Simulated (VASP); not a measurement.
# TiC in VASP: single point with PBEsol

Aim: the single point of TiC with PBEsol.

Program: VASP 6.6.1. These are calculated values, not measurements. Logs are shortened: lines on timing, memory, paths and dates and some standing lists are left out, and cuts for length are marked.

## 1. Starting point

The cell holds a slab with vacuum, 8 atoms: a = 3.036 Å, b = 3.036 Å, c = 25.726 Å, α = 90.00°, β = 90.00°, γ = 90.00°.

The cell was built by a generator and needn't be a form met in nature.

## 2. Single point, PBEsol

File INCAR:

```
SYSTEM = TiC
ALGO = Fast ; DIPOL = 0.5 0.5 0.357
EDIFF = 1E-7 ; ENCUT = 520
GGA = PS ; IDIPOL = 3
ISIF = 2 ; ISMEAR = 1
LASPH = .TRUE. ; LCHARG = .FALSE.
LDIPOL = .TRUE. ; LREAL = .FALSE.
LWAVE = .FALSE. ; NBANDS = 42
NELM = 100 ; PREC = Accurate
SIGMA = 0.1
```

File KPOINTS:

```
k-points
0
G
  12 12 1
  0 0 0
```

File POSCAR:

```
TiC
1.0
    3.0355469260      0.0000000000      0.0000000000
    0.0000000000      3.0355469260      0.0000000000
    0.0000000000      0.0000000000     25.7262538274
Ti C
4 4
Direct
    0.0000000000      0.0000000000      0.2332247843
    0.5000000000      0.5000000000      0.3160793700
    0.0000000000      0.0000000000      0.3982265154
    0.5000000000      0.5000000000      0.4794522313
    0.5000000000      0.5000000000      0.2332247843
    0.0000000000      0.0000000000      0.3141365849
    0.5000000000      0.5000000000      0.3984495138
    0.0000000000      0.0000000000      0.4825146549
```

Potentials or basis: VASP PAW PBE potentials, release 64 (Ti_sv, C).

Started as:

```
> cat potpaw_PBE.64/Ti_sv/POTCAR potpaw_PBE.64/C/POTCAR > POTCAR
> mpirun -np 1 vasp_std > vasp.out
```

OUTCAR:

```text
SYSTEM = TiC
   EDIFF = 1E-7
   ENCUT = 520
   GGA = PS
   ISIF = 2
   ISMEAR = 1
   LASPH = .TRUE.
   LREAL = .FALSE.
   NELM = 100
   PREC = Accurate

 ion  position               nearest neighbor table
   1  0.000  0.000  0.233-   6 2.08   5 2.15   5 2.15   5 2.15   5 2.15
   2  0.500  0.500  0.316-   7 2.12   5 2.13   6 2.15   6 2.15   6 2.15   6 2.15
   3  0.000  0.000  0.398-   7 2.15   7 2.15   7 2.15   7 2.15   6 2.16   8 2.17
   4  0.500  0.500  0.479-   7 2.08   8 2.15   8 2.15   8 2.15   8 2.15
   5  0.500  0.500  0.233-   2 2.13   1 2.15   1 2.15   1 2.15   1 2.15
   6  0.000  0.000  0.314-   1 2.08   2 2.15   2 2.15   2 2.15   2 2.15   3 2.16
   7  0.500  0.500  0.398-   4 2.08   2 2.12   3 2.15   3 2.15   3 2.15   3 2.15
   8  0.000  0.000  0.483-   4 2.15   4 2.15   4 2.15   4 2.15   3 2.17

  LATTYP: Found a simple tetragonal cell.
 ALAT       =     3.0355469260
 C/A-ratio  =     8.4749979014

  Lattice vectors:

 A1 = (   3.0355469260,   0.0000000000,   0.0000000000)
 A2 = (   0.0000000000,   3.0355469260,   0.0000000000)
 A3 = (   0.0000000000,   0.0000000000,  25.7262538274)

Analysis of symmetry for initial positions (statically):
=====================================================================
 Subroutine PRICEL returns:
 Original cell was already a primitive cell.

 Routine SETGRP: Setting up the symmetry group for a
 simple tetragonal supercell.

 Subroutine GETGRP returns: Found  8 space group operations
 (whereof  8 operations were pure point group operations)
 out of a pool of 16 trial point group operations.

The static configuration has the point symmetry C_4v.

Analysis of symmetry for dynamics (positions and initial velocities):
=====================================================================
 Subroutine PRICEL returns:
 Original cell was already a primitive cell.

 Routine SETGRP: Setting up the symmetry group for a
 simple tetragonal supercell.

 Subroutine GETGRP returns: Found  8 space group operations
 (whereof  8 operations were pure point group operations)
 out of a pool of 16 trial point group operations.

The dynamic configuration has the point symmetry C_4v.

 Subroutine INISYM returns: Found  8 space group operations
 (whereof  8 operations are pure point group operations),
 and found     1 'primitive' translations

[... 120 lines left out ...]
   EFERMI =   0.00;   METHOD = LEGACY
   ISMEAR =     1;   SIGMA  =   0.10  broadening in eV -4-tet -1-fermi 0-gaus
   EFERMI_NEDOS =   21; number of points for ismear=-14 and -15
   IALGO  =     68    algorithm
   IMIX   =      4    mixing-type and parameters
     AMIX     =   0.40;   BMIX     =  1.00
     AMIX_MAG =   1.60;   BMIX_MAG =  1.00
  volume/ion in A,a.u.               =      29.63       199.97
  Fermi-wavevector in a.u.,A,eV,Ry     =   1.058079  1.999479 15.232140  1.119531
  Thomas-Fermi vector in A             =   2.193375
   LORBIT       =      0    0 simple, 1 ext, 2 COOP (PROOUT), +10 PAW based schemes
   GGA     = PS    functional components
   LHFCALC =     F    Hartree Fock is set to
   AEXX    =    0.0000 exact exchange contribution
   IVDW    =     0    specifies the selected vdW correction
   LEPSILON=     F    determine dielectric tensor
   LRPA    =     F    only Hartree local field effects (RPA)
 non-spin polarized calculation
 RMM-DIIS sequential band-by-band and
 Methfessel and Paxton  Order N= 1 SIGMA  =   0.10
  energy-cutoff  :      520.00
  volume of cell :      237.06
 maximum number of plane-waves:      6432
 NGX is ok and might be reduce to    24
   NGX = 11   NGY = 11   NGZ = 95

 dipolmoment           0.000000      0.000000     -0.047348 electrons x Angstroem

 number of electron      64.0000011 magnetization

 dipolmoment           0.000000      0.000000      0.008576 electrons x Angstroem

 Free energy of the ion-electron system (eV)
  ---------------------------------------------------
  ext. energy  EPLUGINS =         0.00000000
  ---------------------------------------------------
  free energy    TOTEN  =       -76.93372105 eV

  energy without entropy =      -76.93360363  energy(sigma->0) =      -76.93368191

 E-fermi :   0.3583     XC(G=0):  -5.0188

 val. band max:        0.3577227382   @ k =   0.0000   0.0000   0.0000
 cond. band min:       0.3949358647   @ k =   0.5000   0.5000   0.0000
 fundamental gap:      0.0372131265
 Fermi energy:         0.3583182822

 k-point     1 :       0.0000    0.0000    0.0000
  band No.  band energies     occupation
      1     -55.8907      2.00000
      2     -55.8328      2.00000
      3     -55.7895      2.00000
      4     -55.7680      2.00000
      5     -32.5074      2.00000
      6     -32.4411      2.00000
[... 1069 lines left out ...]
     41       4.0711      0.00000
     42       4.3975      0.00000

 [... further k-points ...]

------------------------ aborting loop because EDIFF is reached ----------------------------------------

 vacuum level on the upper side and lower side of the slab       (xc-potential included)        -0.006        -0.170

  FORCE on cell =-STRESS in cart. coord.  units (eV):
  Direction    XX          YY          ZZ          XY          YZ          ZX
  --------------------------------------------------------------------------------------
  -------------------------------------------------------------------------------------
  Total       -3.8848239     -3.8848239      0.0231592      0.0000000      0.0000000      0.0000000
  in kB      -26.2561757    -26.2561757      0.1565249      0.0000000      0.0000000      0.0000000
  external PRESSURE =     -17.4519422 kB  Pullay stress =       0.0000000 kB

 VOLUME and BASIS-vectors are now :
 -----------------------------------------------------------------------------
  energy-cutoff  :      520.00
  volume of cell :      237.06
      direct lattice vectors                 reciprocal lattice vectors
     3.035546926  0.000000000  0.000000000     0.329429926  0.000000000  0.000000000
     0.000000000  3.035546926  0.000000000     0.000000000  0.329429926  0.000000000
     0.000000000  0.000000000 25.726253827     0.000000000  0.000000000  0.038870797

 POSITION                                       TOTAL-FORCE (eV/Angst)
 -----------------------------------------------------------------------------------
      0.00000      0.00000      6.00000         0.000000      0.000000      1.090682
      1.51777      1.51777      8.13154        -0.000000      0.000000     -0.252092
      0.00000      0.00000     10.24488        -0.000000     -0.000000     -0.229249
      1.51777      1.51777     12.33451         0.000000      0.000000     -0.343891
      1.51777      1.51777      6.00000        -0.000000     -0.000000     -1.129543
      0.00000      0.00000      8.08156        -0.000000      0.000000      0.300069
      1.51777      1.51777     10.25061        -0.000000      0.000000      0.219308
      0.00000      0.00000     12.41329         0.000000      0.000000      0.344716
 -----------------------------------------------------------------------------------
    total drift:                                0.000000     -0.000000      0.000192

  FREE ENERGIE OF THE ION-ELECTRON SYSTEM (eV)
  ---------------------------------------------------
  free  energy   TOTEN  =       -76.9337210489 eV

  energy  without entropy=      -76.9336036328  energy(sigma->0) =      -76.93368191

 vacuum level on the upper side and lower side of the slab         4.644         4.477
```

OSZICAR:

```text
N       E                     dE             d eps       ncg     rms          rms(c)
DAV:   1     0.818319086290E+03    0.81832E+03   -0.33141E+04  2616   0.152E+03
DAV:   2     0.278107900252E+02   -0.79051E+03   -0.76209E+03  2602   0.479E+02
DAV:   3    -0.852731482502E+02   -0.11308E+03   -0.11049E+03  3782   0.167E+02
[... 43 lines left out ...]
RMM:  47    -0.769337206614E+02   -0.16318E-06   -0.19797E-06  3060   0.585E-03    0.525E-03
RMM:  48    -0.769337207883E+02   -0.12692E-06   -0.16356E-06  3029   0.553E-03    0.530E-03
RMM:  49    -0.769337208907E+02   -0.10235E-06   -0.13110E-06  3037   0.524E-03    0.533E-03
RMM:  50    -0.769337209824E+02   -0.91694E-07   -0.10955E-06  3047   0.499E-03    0.536E-03
RMM:  51    -0.769337210489E+02   -0.66566E-07   -0.90394E-07  3204   0.479E-03
   1 F= -.76933721E+02 E0= -.76933682E+02  d E =-.117416E-03
```

stdout:

```text
[... 38 lines left out ...]
 num prob  num prob  num prob  num prob  num prob  num prob  num prob  num prob  num prob  num prob  num prob  num prob  num prob  num prob  num prob  num prob  num prob  num prob  num prob  num prob  num prob  num prob  num prob  num prob  num prob  num prob  num prob  num prob  num prob  num prob  num prob  num prob  num prob  num prob  num prob  num prob  num prob  num prob  num prob  num prob  num prob  num prob  num prob  num prob  num prob  num prob  num prob  num prob  num prob  num prob  num prob  num prob  num prob  num prob  num prob  num prob  num prob  num prob  num prob  num prob  num prob  num prob  num prob  num prob  num prob  num prob  num prob  num prob  num prob  num prob
```

Wall time 8.8 min (1 thread of Intel Xeon 6975P-C (Granite Rapids), shared host); peak memory 0.44 GiB.

What came out:

* Free energy: -76.9337 eV
* Largest force: 1.130 eV/Å
* Band gap on the k mesh: none (metal or under the smearing width)

Forces on the atoms (eV/Å):
```
Ti   0.000  0.000  1.091
Ti   0.000  0.000 -0.252
Ti   0.000  0.000 -0.229
Ti   0.000  0.000 -0.344
C    0.000  0.000 -1.130
C    0.000  0.000  0.300
C    0.000  0.000  0.219
C    0.000  0.000  0.345
```

Levels at points of the mesh, in eV from the Fermi level:
| k point | band 29 | band 30 | band 31 | band 32 | band 33 | band 34 | band 35 | band 36 |
| --- | --- | --- | --- | --- | --- | --- | --- | --- |
| (0.00, 0.00, 0.00) | -0.18 | -0.18 | 0.00 | 0.34 | 0.34 | 0.57 | 1.39 | 1.44 |
| (0.50, 0.00, 0.00) | -2.27 | -2.27 | -2.27 | -2.25 | 2.33 | 2.37 | 2.41 | 2.43 |
| (0.50, 0.50, 0.00) | -0.84 | -0.84 | -0.33 | -0.33 | 0.04 | 0.06 | 1.76 | 1.76 |

Caveat: the PAW data sets were made with another functional, which shifts forces and pressure a little.
